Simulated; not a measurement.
## What a trial cell of B3Ru2 relaxes into

The calculation used DFT PBE, scalar-relativistic, plane waves, PAW. Cutoff 420 eV, Γ-centred k mesh, Gaussian smearing, no spin polarisation in the final step.

The start puts B3Ru2 on the sites of a reported Mg3P2 cell (Pn-3m, No. 224), with Ru in place of P, B in place of Mg, at a guessed volume.

```yaml
crystal:
  lattice:
    - [4.64786, 0.00000, 0.00000]
    - [0.00000, 4.64786, 0.00000]
    - [0.00000, 0.00000, 4.64786]
  atoms:
    - { symbol: B, position: [0.00000, 0.50000, 0.50000] }
    - { symbol: B, position: [0.00000, 0.50000, 0.00000] }
    - { symbol: B, position: [0.50000, 0.00000, 0.50000] }
    - { symbol: B, position: [0.00000, 0.00000, 0.50000] }
    - { symbol: B, position: [0.50000, 0.00000, 0.00000] }
    - { symbol: B, position: [0.50000, 0.50000, 0.00000] }
    - { symbol: Ru, position: [0.25000, 0.25000, 0.25000] }
    - { symbol: Ru, position: [0.25000, 0.75000, 0.75000] }
    - { symbol: Ru, position: [0.75000, 0.75000, 0.25000] }
    - { symbol: Ru, position: [0.75000, 0.25000, 0.75000] }
```

Cell and atoms relax at zero pressure; the relaxation can't lower the symmetry of the start. After a coarse first stage the cell is made exact in the group found at 0.06 Å.

Formation energies are uncorrected and refer to the elements' standard structures at the same level.

Task: Describe the relaxed structure.

Result: It keeps Pn-3m (No. 224). Conventional cell: a = 4.867 Å. B has 4 Ru at 2.11 Å and 4 B at 2.43 Å; Ru is coordinated by 6 B at 2.11 Å.

```xyz
10
Lattice="4.8674 0.0000 0.0000 0.0000 4.8674 0.0000 0.0000 0.0000 4.8674" Properties=species:S:1:pos:R:3 pbc="T T T"
B     0.0000    2.4337    2.4337
B     0.0000    2.4337    0.0000
B     2.4337    0.0000    2.4337
B     0.0000    0.0000    2.4337
B     2.4337    0.0000    0.0000
B     2.4337    2.4337    0.0000
Ru    1.2169    1.2169    1.2169
Ru    1.2169    3.6506    3.6506
Ru    3.6506    3.6506    1.2169
Ru    3.6506    1.2169    3.6506
```

Task: What are its volume, energy, density and gap?

Result: The volume per atom is 11.53 Å³ and the density is 6.76 g/cm³. The energy over the elements is 0.67 eV/atom and the gap on the 8×8×8 mesh is 0 eV (a metal).

The final run used a 8×8×8 mesh on its 10-atom cell and 0.10 eV smearing. The k mesh leaves about 4 meV/atom of noise in metals. A structure relaxed within its symmetry needn't be a true minimum. The steps took roughly 50 core-seconds in all.

Cost: 3 runs of about 0.81 core-minutes in all, on Arm Neoverse V1 (shared hosts).